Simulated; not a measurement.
**Lattice dynamics at Γ of Sn3GeO8 (rutile sites, Cmmm)**

Perturbation theory with PBEsol on the PBEsol cell, ground state and force constants on a 4×4×4 mesh. No spin polarisation. The prototype was imposed, so other structures may be more stable.

The symmetry is Cmmm (No. 65, orthorhombic); conventional cell a = 6.610 Å, b = 6.637 Å, c = 6.268 Å, 11.46 Å³ an atom. Around Ge lie 6 O at 1.92–1.93 Å; around Sn lie 6 O at 2.05–2.07 Å; around O lie 1 Ge at 1.93 Å and 2 Sn at 2.05 Å; around O lie 1 Ge at 1.92 Å and 2 Sn at 2.07–2.08 Å; around Sn lie 6 O at 2.03–2.08 Å; around O lie 3 Sn at 2.03–2.05 Å.

```
CELL_PARAMETERS angstrom
3.30514 -3.31840 0.00000
3.30514 3.31840 0.00000
0.00000 0.00000 6.26828
ATOMIC_POSITIONS crystal
Ge 0.50000 0.50000 0.00000
Sn 0.00000 0.00000 0.75665
O 0.20814 0.20814 0.00000
O 0.79186 0.79186 0.00000
O 0.68757 0.31243 0.76616
O 0.31243 0.68757 0.76616
Sn 0.50000 0.50000 0.50000
Sn 0.00000 0.00000 0.24335
O 0.19253 0.19253 0.50000
O 0.80747 0.80747 0.50000
O 0.68757 0.31243 0.23384
O 0.31243 0.68757 0.23384
```

Optical modes without the longitudinal term:
```json
{"ω (cm⁻¹)": "109", "degeneracy": "1", "IR intensity, summed over the level ((D/Å)²/amu)": "0.00"}
{"ω (cm⁻¹)": "122", "degeneracy": "1", "IR intensity, summed over the level ((D/Å)²/amu)": "0.00"}
{"ω (cm⁻¹)": "142", "degeneracy": "1", "IR intensity, summed over the level ((D/Å)²/amu)": "1.24"}
{"ω (cm⁻¹)": "153", "degeneracy": "1", "IR intensity, summed over the level ((D/Å)²/amu)": "0.09"}
{"ω (cm⁻¹)": "171", "degeneracy": "1", "IR intensity, summed over the level ((D/Å)²/amu)": "0.00"}
{"ω (cm⁻¹)": "207", "degeneracy": "1", "IR intensity, summed over the level ((D/Å)²/amu)": "0.04"}
{"ω (cm⁻¹)": "215", "degeneracy": "1", "IR intensity, summed over the level ((D/Å)²/amu)": "16.92"}
{"ω (cm⁻¹)": "242", "degeneracy": "1", "IR intensity, summed over the level ((D/Å)²/amu)": "20.07"}
{"ω (cm⁻¹)": "249", "degeneracy": "1", "IR intensity, summed over the level ((D/Å)²/amu)": "0.00"}
{"ω (cm⁻¹)": "254", "degeneracy": "1", "IR intensity, summed over the level ((D/Å)²/amu)": "7.69"}
{"ω (cm⁻¹)": "275", "degeneracy": "1", "IR intensity, summed over the level ((D/Å)²/amu)": "0.00"}
{"ω (cm⁻¹)": "280", "degeneracy": "1", "IR intensity, summed over the level ((D/Å)²/amu)": "0.00"}
{"ω (cm⁻¹)": "293", "degeneracy": "1", "IR intensity, summed over the level ((D/Å)²/amu)": "12.63"}
{"ω (cm⁻¹)": "294", "degeneracy": "1", "IR intensity, summed over the level ((D/Å)²/amu)": "0.11"}
{"ω (cm⁻¹)": "302", "degeneracy": "1", "IR intensity, summed over the level ((D/Å)²/amu)": "0.00"}
{"ω (cm⁻¹)": "317", "degeneracy": "1", "IR intensity, summed over the level ((D/Å)²/amu)": "0.01"}
{"ω (cm⁻¹)": "369", "degeneracy": "1", "IR intensity, summed over the level ((D/Å)²/amu)": "0.00"}
{"ω (cm⁻¹)": "428", "degeneracy": "1", "IR intensity, summed over the level ((D/Å)²/amu)": "0.00"}
{"ω (cm⁻¹)": "441", "degeneracy": "1", "IR intensity, summed over the level ((D/Å)²/amu)": "75.64"}
{"ω (cm⁻¹)": "486", "degeneracy": "1", "IR intensity, summed over the level ((D/Å)²/amu)": "0.00"}
{"ω (cm⁻¹)": "520", "degeneracy": "1", "IR intensity, summed over the level ((D/Å)²/amu)": "5.71"}
{"ω (cm⁻¹)": "539", "degeneracy": "1", "IR intensity, summed over the level ((D/Å)²/amu)": "0.00"}
{"ω (cm⁻¹)": "561", "degeneracy": "1", "IR intensity, summed over the level ((D/Å)²/amu)": "2.45"}
{"ω (cm⁻¹)": "563", "degeneracy": "1", "IR intensity, summed over the level ((D/Å)²/amu)": "7.62"}
{"ω (cm⁻¹)": "565", "degeneracy": "1", "IR intensity, summed over the level ((D/Å)²/amu)": "0.00"}
{"ω (cm⁻¹)": "571", "degeneracy": "1", "IR intensity, summed over the level ((D/Å)²/amu)": "37.82"}
{"ω (cm⁻¹)": "573", "degeneracy": "1", "IR intensity, summed over the level ((D/Å)²/amu)": "0.00"}
{"ω (cm⁻¹)": "608", "degeneracy": "1", "IR intensity, summed over the level ((D/Å)²/amu)": "35.58"}
{"ω (cm⁻¹)": "617", "degeneracy": "1", "IR intensity, summed over the level ((D/Å)²/amu)": "0.01"}
{"ω (cm⁻¹)": "618", "degeneracy": "1", "IR intensity, summed over the level ((D/Å)²/amu)": "0.00"}
{"ω (cm⁻¹)": "695", "degeneracy": "1", "IR intensity, summed over the level ((D/Å)²/amu)": "0.05"}
{"ω (cm⁻¹)": "703", "degeneracy": "1", "IR intensity, summed over the level ((D/Å)²/amu)": "0.00"}
{"ω (cm⁻¹)": "755", "degeneracy": "1", "IR intensity, summed over the level ((D/Å)²/amu)": "0.00"}
```

The zone-centre optical frequencies run from 109 to 755 cm⁻¹, none imaginary (the rest of the zone wasn't tested). The long-range field leaves the highest mode where it is. The program warns that the force constants, and all that is formed from them, aren't settled on this k mesh. Of the real levels 17 are infrared active, the strongest at 441 cm⁻¹.

The electronic dielectric tensor ε∞ is 4.63, 4.62 and 4.92 along x, y and z. With the ions relaxed, ε⁰ is 14.1, 15.3 and 11.1 along x, y and z. Born charges, averaged over directions: Ge +4.35, Sn +4.26, O -2.15 to -2.13 e. The program notes that the ground state's band table doesn't vouch for all the bands that the response reads.

For comparison, on the r2SCAN cell the mean ε∞ is 4.14 with r2SCAN (ground state on 4×4×4; least gap 1.74 eV).

Spin-orbit coupling is left out, which matters wherever the heavy atoms make up the band edges.

Timing: 7 timed runs behind this took 10 s to 2 min of wall time each (median 18 s), on one NVIDIA H100 GPU, with 2 threads of AMD EPYC 7R13 (Zen 3). Of these: r2SCAN single point (12 atoms), 10 s; PBE band structure (12 atoms), 14 s; r2SCAN relaxation (12 atoms), 18 s; PBE relaxation (12 atoms), 18 s; PBEsol relaxation (12 atoms), 22 s; PBEsol phonon run, 2 min. Each time covers all that its run computed. The hosts were shared, and the program was a development build.
